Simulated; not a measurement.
# Is this SiOs structure a true minimum?

The structure comes from a generated guess, relaxed at this level; another structure or a mixture of phases may lie lower.

All numbers below come from an electronic-structure code, DFT PBE, scalar-relativistic, plane waves, PAW. Cutoff 420 eV; k points 18×18×18 on the computed 2-atom cell (Γ-centred); Gaussian smearing, width 0.10 eV; no spin polarisation.

The cell below (2 atoms, space group Pm-3m (No. 221)) is relaxed within its symmetry.

```
CELL_PARAMETERS angstrom
2.95794 0.00000 0.00000
0.00000 2.95794 0.00000
0.00000 0.00000 2.95794
ATOMIC_POSITIONS crystal
Si 0.00000 0.00000 0.00000
Os 0.50000 0.50000 0.50000
```

For the test a repeat of it with 8 atoms (edges 2.96, 5.92, 5.92 Å) was strained at random (σ = 1.5 % a component), the atoms were moved at random (σ = 0.15 Å), and all was relaxed again on a coarse 8×4×4 mesh (in the run’s order of axes) with 0.20 eV smearing, with no symmetry imposed.

Spin–orbit coupling, which can matter for Os, is left out.

Task: Does it come back?

Result: It returns, within 1 meV/atom of the unmoved cell on that mesh and with the same symmetry when read at 0.1 Å. So it is stable against the distortions that fit this cell and that this random move excites. Modes that don't fit the cell aren't tested.

Wall times, where recorded: PBE single point (8 atoms), 6.6 s; PBE cell relaxation (2 runs, 2 to 8 atoms), 15 s to 2.7 min each. They ran on one thread of Intel Xeon Platinum 8259CL (Skylake/Cascade Lake). The times give a sense of scale, and aren't a controlled comparison. The hosts were shared, and the program was a development build.
